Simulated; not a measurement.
Level of theory: DFT PBE, scalar-relativistic, plane waves, PAW. All cells share a 420 eV cutoff and Γ-centred k meshes spaced at most about 0.3 Å⁻¹ (about 0.25 or finer for metals, 2π included). No spin polarisation.

Temperature and zero-point effects are left out.

Task: Order these relaxed structures of SbS5 by energy, lowest first, with the energy over the lowest of them.
A.

```cif
data_structure
_symmetry_space_group_name_H-M 'F-43m'
_symmetry_Int_Tables_number 216
_cell_length_a 7.5764
_cell_length_b 7.5764
_cell_length_c 7.5764
_cell_angle_alpha 90.000
_cell_angle_beta 90.000
_cell_angle_gamma 90.000
_cell_volume 434.90
loop_
_atom_site_label
_atom_site_type_symbol
_atom_site_symmetry_multiplicity
_atom_site_Wyckoff_symbol
_atom_site_fract_x
_atom_site_fract_y
_atom_site_fract_z
_atom_site_occupancy
Sb1 Sb 4 a 0.00000 0.00000 0.00000 1
S1 S 4 d 0.25000 0.25000 0.75000 1
S2 S 16 e 0.11762 0.38238 0.11762 1
```

B.

```cif
data_structure
_symmetry_space_group_name_H-M 'Cmmm'
_symmetry_Int_Tables_number 65
_cell_length_a 4.7316
_cell_length_b 12.0813
_cell_length_c 4.0343
_cell_angle_alpha 90.000
_cell_angle_beta 90.000
_cell_angle_gamma 90.000
_cell_volume 230.62
loop_
_atom_site_label
_atom_site_type_symbol
_atom_site_symmetry_multiplicity
_atom_site_Wyckoff_symbol
_atom_site_fract_x
_atom_site_fract_y
_atom_site_fract_z
_atom_site_occupancy
Sb1 Sb 2 a 0.00000 0.00000 0.00000 1
S1 S 4 i 0.50000 0.13336 0.00000 1
S2 S 2 c 0.50000 0.00000 0.50000 1
S3 S 4 j 0.00000 0.23380 0.50000 1
```

C.

```cif
data_structure
_symmetry_space_group_name_H-M 'P6/mmm'
_symmetry_Int_Tables_number 191
_cell_length_a 6.5597
_cell_length_b 6.5597
_cell_length_c 3.2243
_cell_angle_alpha 90.000
_cell_angle_beta 90.000
_cell_angle_gamma 120.000
_cell_volume 120.15
loop_
_atom_site_label
_atom_site_type_symbol
_atom_site_symmetry_multiplicity
_atom_site_Wyckoff_symbol
_atom_site_fract_x
_atom_site_fract_y
_atom_site_fract_z
_atom_site_occupancy
Sb1 Sb 1 a 0.00000 0.00000 0.00000 1
S1 S 2 c 0.33333 0.66667 0.00000 1
S2 S 3 g 0.50000 0.00000 0.50000 1
```

D.

```cif
data_structure
_symmetry_space_group_name_H-M 'F-43m'
_symmetry_Int_Tables_number 216
_cell_length_a 9.3796
_cell_length_b 9.3796
_cell_length_c 9.3796
_cell_angle_alpha 90.000
_cell_angle_beta 90.000
_cell_angle_gamma 90.000
_cell_volume 825.18
loop_
_atom_site_label
_atom_site_type_symbol
_atom_site_symmetry_multiplicity
_atom_site_Wyckoff_symbol
_atom_site_fract_x
_atom_site_fract_y
_atom_site_fract_z
_atom_site_occupancy
Sb1 Sb 4 c 0.25000 0.25000 0.25000 1
S1 S 16 e 0.40033 0.40033 0.09967 1
S2 S 4 d 0.25000 0.25000 0.75000 1
```

E.

```cif
data_structure
_symmetry_space_group_name_H-M 'R-3m:H'
_symmetry_Int_Tables_number 166
_cell_length_a 6.9065
_cell_length_b 6.9065
_cell_length_c 10.7287
_cell_angle_alpha 90.000
_cell_angle_beta 90.000
_cell_angle_gamma 120.000
_cell_volume 443.19
loop_
_atom_site_label
_atom_site_type_symbol
_atom_site_symmetry_multiplicity
_atom_site_Wyckoff_symbol
_atom_site_fract_x
_atom_site_fract_y
_atom_site_fract_z
_atom_site_occupancy
Sb1 Sb 3 b 0.33333 0.66667 0.16667 1
S1 S 9 e 0.16667 0.33333 0.33333 1
S2 S 6 c 0.33333 0.66667 0.88236 1
```

Result: E (0 meV/atom), B (277 meV/atom), C (496 meV/atom), A (709 meV/atom), D (870 meV/atom). Forms: E R-3m; B Cmmm; C P6/mmm; A F-43m; D F-43m. Counting S atoms around Sb (those within 1.25 times the shortest such distance or 1.15 times the sum of covalent radii, 1.27 where that leaves under three; a plus sign parts nearer from farther groups; the shortest distance is added where it exceeds 1.18 times the sum of covalent radii): E has Sb 6+2; B has Sb 8+4; C has Sb 18 from 3.7 Å; A has Sb 16 from 3.2 Å; D has Sb 4. E holds S–S nets (shortest 2.36 Å); B holds S–S chains (shortest 2.40 Å) (bonds between like non-metal atoms; other contacts aren't counted). All come from invented guesses. Even the lowest of the cells shown lies +0.25 eV/atom against the elements.

Spin–orbit coupling, which can matter for Sb, is left out. In R-3m, Cmmm, P6/mmm, F-43m at 18.1 Å³/atom, F-43m at 34.4 Å³/atom an odd number of electrons in the primitive cell allows no gap without spin; a larger cell or a magnetic state could open one. Cells relaxed within their symmetry can be saddle points. Some candidate types were left out of the draw beforehand, so a known form may be missing.
